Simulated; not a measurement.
**Polymorphs of YLu2O4**

Computed with an electronic-structure code, DFT PBE, scalar-relativistic, plane waves, PAW. All cells share a 420 eV cutoff and Γ-centred k meshes spaced at most about 0.3 Å⁻¹ (about 0.25 or finer for metals, 2π included). No spin polarisation.

The zero of energy is the elements' standard structures at the same level (O₂ as a molecule); no fitted shifts are applied.

Temperature and zero-point effects are left out. The comparison covers the computed candidates alone. In R-3m, P-3m1, P4/mmm, P2/m an odd number of electrons in the primitive cell allows no gap without spin; a larger cell or a magnetic state could open one. A magnetic state wasn't ruled out in cells without spin, among them R-3m, P-3m1, P4/mmm, P2/m.

Invented guesses were relaxed alike, and ends that match in structure were merged. ΔE counts from the first row. Coordination counts O atoms around Lu and Y (those within 1.25 times the shortest such distance or 1.15 times the sum of covalent radii, 1.27 where that leaves under three; a plus sign parts nearer from farther groups). The ends were matched against large subsets of the Crystallography Open Database and the Materials Project, so a missing match doesn't prove that a structure is unreported.

| # | reached from | type and space group | atoms | Å³/atom | coordination | ΔE (meV/atom) | gap on mesh (eV) | in databases |
| --- | --- | --- | --- | --- | --- | --- | --- | --- |
| 1 | a cell proposed by chemical analogy | R-3m (No. 166) | 7 | 15.3 | Y 6, Lu 4+1 | 0 | 0.00 | no match |
| 2 | a cell proposed by chemical analogy | P-3m1 (No. 164) | 7 | 17.2 | Y 6+2, Lu 4 | 31 | 0.00 | no match |
| 3 | a cell proposed by chemical analogy | spinel, Fd-3m (No. 227) | 14 | 15.2 | Y 4, Lu 6 | 42 | 0.00 | no match |
| 4 | random cell | P4/mmm (No. 123) | 7 | 18.8 | Y 8, Lu 4 | 82 | 0.00 | no match |
| 5 | LiMn2O4 type (P2/m) | P2/m (No. 10) | 7 | 15.0 | Y 6, Lu 6 | 100 | 0.00 | no match |

The lowest: Space group R-3m (No. 166), trigonal, a = 3.744 Å, c = 26.454 Å. Y is surrounded by 6 O at 2.37 Å, 2 O at 3.23 Å, 6 Y at 3.74 Å and 6 Lu at 3.80 Å; Lu is surrounded by 4 O at 2.15–2.16 Å, 1 O at 2.47 Å, 3 Lu at 3.36 Å, 6 Lu at 3.74 Å and 3 Y at 3.80 Å; O on its first site has 3 Lu at 2.16 Å and 1 Lu at 2.47 Å; O on its second site has 1 Lu at 2.15 Å and 3 Y at 2.37 Å. Its energy over the elements is −3.23 eV/atom. A negative formation energy is needed for stability but isn't enough: competing phases decide. An observed structure of this formula, if there is one, may be missing.

```cif
data_structure
_symmetry_space_group_name_H-M 'R-3m:H'
_symmetry_Int_Tables_number 166
_cell_length_a 3.7441
_cell_length_b 3.7441
_cell_length_c 26.4541
_cell_angle_alpha 90.000
_cell_angle_beta 90.000
_cell_angle_gamma 120.000
_cell_volume 321.15
loop_
_atom_site_label
_atom_site_type_symbol
_atom_site_symmetry_multiplicity
_atom_site_Wyckoff_symbol
_atom_site_fract_x
_atom_site_fract_y
_atom_site_fract_z
_atom_site_occupancy
Y1 Y 3 a 0.00000 0.00000 0.00000 1
Lu1 Lu 6 c 0.66667 0.33333 0.11797 1
O1 O 6 c 0.00000 0.00000 0.12206 1
O2 O 6 c 0.66667 0.33333 0.03661 1
```

The second: Space group P-3m1 (No. 164), trigonal, a = 3.700 Å, c = 10.159 Å. Y is surrounded by 6 O at 2.34 Å, 2 O at 2.92 Å, 6 Y at 3.70 Å and 6 Lu at 3.74 Å; Lu is surrounded by 4 O at 2.12–2.14 Å, 6 Lu at 3.70 Å and 3 Y at 3.74 Å; around O on its first site lie 1 Lu at 2.12 Å and 3 Y at 2.34 Å; around O on its second site lie 3 Lu at 2.14 Å, 3 O at 2.91 Å and 1 Y at 2.92 Å. Counting O atoms around Lu and Y, the first has Y 6, Lu 4+1 and the second has Y 6+2, Lu 4. Cells relaxed within their symmetry can be saddle points. Some structure types and database cells were kept out of the candidates from the start, so a known form may be missing.
